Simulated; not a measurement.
The calculation used DFT PBE, scalar-relativistic, plane waves, PAW. Settings: cutoff 420 eV, Γ-centred meshes spaced at most about 0.3 Å⁻¹ (2π included), Gaussian smearing. No spin polarisation in the final relaxations.

These are static total energies at zero pressure. All come from trial cells, and lower structures may exist.

Question: These unrelaxed guesses for ZnCd3S4 are each relaxed within their symmetry. Order them by the energy at which they end, lowest first.
A.

```
CELL_PARAMETERS angstrom
4.00051 0.00000 0.00000
0.00000 4.00051 0.00000
0.00000 0.00000 11.31514
ATOMIC_POSITIONS crystal
Zn 0.00000 0.00000 0.00000
Cd 0.50000 0.50000 0.25000
Cd 0.00000 0.00000 0.50000
Cd 0.50000 0.50000 0.75000
S 0.50000 0.00000 0.37500
S 0.00000 0.50000 0.62500
S 0.50000 0.00000 0.87500
S 0.00000 0.50000 0.12500
```

B.

```
CELL_PARAMETERS angstrom
3.99676 0.00000 0.00000
-1.99838 3.46130 0.00000
0.00000 0.00000 13.09009
ATOMIC_POSITIONS crystal
Zn 0.33333 0.66667 0.25000
Cd 0.00000 0.00000 0.00000
Cd 0.00000 0.00000 0.50000
Cd 0.66667 0.33333 0.75000
S 0.00000 0.00000 0.18750
S 0.00000 0.00000 0.68750
S 0.33333 0.66667 0.43750
S 0.66667 0.33333 0.93750
```

Answer: A (ends in P-4m2, 0 meV/atom), B (ends in P3m1, 10 meV/atom).

With atoms moved at random, P-4m2 came back. Other cells relaxed within their symmetry can be saddle points. Some types were kept out of the candidates beforehand, so the set may lack a known form.

Timing: of two of the runs behind this (PBE cell relaxation; inputs of 8 atoms), the shorter took 2 min of wall time and the longer 4.1 min, on one thread of Intel Xeon Platinum 8259CL (Skylake/Cascade Lake). Launch command: `dft run input.yaml --threads 1 --pin off --max-ram 2560MiB --backend cpu --events-out ev --progress --plain --runs-dir out`. The hosts were shared, so the times are rough. The program was a development build.
